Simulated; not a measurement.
Relaxing rubidium (simple cubic)

Level of theory: DFT, PBE, plane waves (420 eV) with PAW, scalar-relativistic.

k-point mesh 7×7×7, Fermi-Dirac smearing 0.1 eV, no spin polarisation. Cell and atoms relax.

Starting structure:

```
Rb
1.0
     4.54801    0.00000    0.00000
     0.00000    4.54801    0.00000
     0.00000    0.00000    4.54801
Rb
1
Direct
  0.00000 0.00000 0.00000
```

**Question.** The pressure at the start is 0.1 GPa. By how much does the volume change?

**Answer.** From 94.07 to 98.94 Å³ per atom, 5.2 %. The final cell has a = 4.625 Å.

**Question.** How much energy does the relaxation gain?

**Answer.** 2.0 meV per atom.

Path of the relaxation (the plane waves are chosen anew near the end, which can shift the energy a little):

| step | E − E(final) (meV/atom) | V (Å³/atom) | P (GPa) | max force (eV/Å) |
| --- | --- | --- | --- | --- |
| 0 | 1.98 | 94.073 | 0.13 | 0.000 |
| 1 | 1.63 | 94.532 | 0.12 | 0.000 |
| 2 | 0.00 | 98.937 | 0.01 | 0.000 |
| 3 | 0.00 | 98.937 | 0.01 | 0.000 |

Cost: the PBE relaxation behind this needed 6.3 s of wall time on one thread (processor not recorded). The program was a development build.
